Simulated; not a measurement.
## How far is PAW off for Li₃P?

```
P Li
1.0
     0.00000    2.96751    2.96751
     2.96751    0.00000    2.96751
     2.96751    2.96751    0.00000
P Li
1 3
Cartesian
  0.0000 0.0000 0.0000
  2.9675 2.9675 2.9675
  1.4838 1.4838 1.4838
  4.4513 4.4513 4.4513
```

Atoms are numbered in the order listed.

The structure comes from a relaxation in the same program, started in the D03 type, and has space group Fm-3m. Whether it is a known phase or the ground state wasn't checked.

Levels of theory: DFT, PBE, PAW with the program's default frozen-core files, scalar-relativistic; DFT, PBE, all-electron PAW with datasets made for the crystal, scalar-relativistic; DFT, PBE, all-electron LAPW, scalar-relativistic.

For PAW: a Γ-centred 11×11×11 k mesh, Fermi–Dirac smearing of 0.05 eV, cutoff 420 eV, no spin polarisation. The crystal-made all-electron datasets (AE datasets) take a cutoff of 160 eV at this cell. LAPW targets a basis error of 1 meV/atom. The runs share mesh, smearing and spin set-up. Plane-wave (PAW) pressures include the program's estimate of the Pulay term.

Stress and pressure are positive in compression.

Levels count from the top of the valence band.

| quantity | PAW | AE datasets | LAPW |
| --- | --- | --- | --- |
| pressure (GPa) | 0.01 | 0.01 | 0.01 |
| band gap (eV) | 1.506 | 1.506 | 1.506 |
| highest filled level at W (eV) | -2.412 | -2.411 | -2.411 |
| lowest empty level at W (eV) | 3.758 | 3.758 | 3.758 |
| highest filled level at X (eV) | -2.135 | -2.135 | -2.135 |
| lowest empty level at X (eV) | 1.506 | 1.506 | 1.506 |
| highest filled level at L (eV) | -0.601 | -0.601 | -0.601 |
| lowest empty level at L (eV) | 3.001 | 3.002 | 3.002 |

PAW's pressure differs from the LAPW value by about 0.01 GPa or less. Datasets made for the crystal and LAPW share parts of one code, so their agreement isn't an independent check.

Run times: 3 timed runs behind this (inputs of 4 atoms) took 6.1 to 21 s of wall time each, on one thread (processor not recorded). The program was a development build.
